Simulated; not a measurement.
Input of a run:

File input.yaml:

```yaml
crystal:
  lattice:
    - [0.0, 2.96096475, 2.96096475]
    - [2.96096475, 0.0, 2.96096475]
    - [2.96096475, 2.96096475, 0.0]
  atoms:
    - { symbol: Pd, position: [0.0, 0.0, 0.0] }
    - { symbol: S, position: [0.25, 0.25, 0.25] }
hamiltonian:
  xc: pbe
  pseudopotentials: { kind: paw }
  dispersion: d3bjatm
kpoints:
  mp_grid: { grid: [8, 8, 8] }
scf:
  occupations: { method: fermi_dirac, width: 0.05 }
output:
  forces: true
  stress: true
  eigenvalues: true
relax:
  f_tol: 0.01
  max_steps: 40
  cell: { stress_tol: 0.05 }
```

Potentials or basis: built-in PAW.

Command:

```console
$ dft run input.yaml --threads 2 --pin off --max-ram 5632MiB --backend cpu --events-out ev --progress --plain --runs-dir out
```

(1) Predict the relaxed volume.

(2) Predict the relaxed cell.

Answers

(1) 19.38 Å³/atom.

(2) a = 3.798 Å, b = 3.798 Å, c = 3.798 Å, α = 60.00°, β = 60.00°, γ = 60.00°.

Caveat: the volume moved by over 15 %; pairwise dispersion overbinds metals, which lowers pressure and volume.

Run time: the run behind this (2 atoms in its input) took 8 s on 2 threads of Arm Neoverse V1, with a peak memory of 0.33 GiB. The host was shared, so the time is rough. The program was a development build.
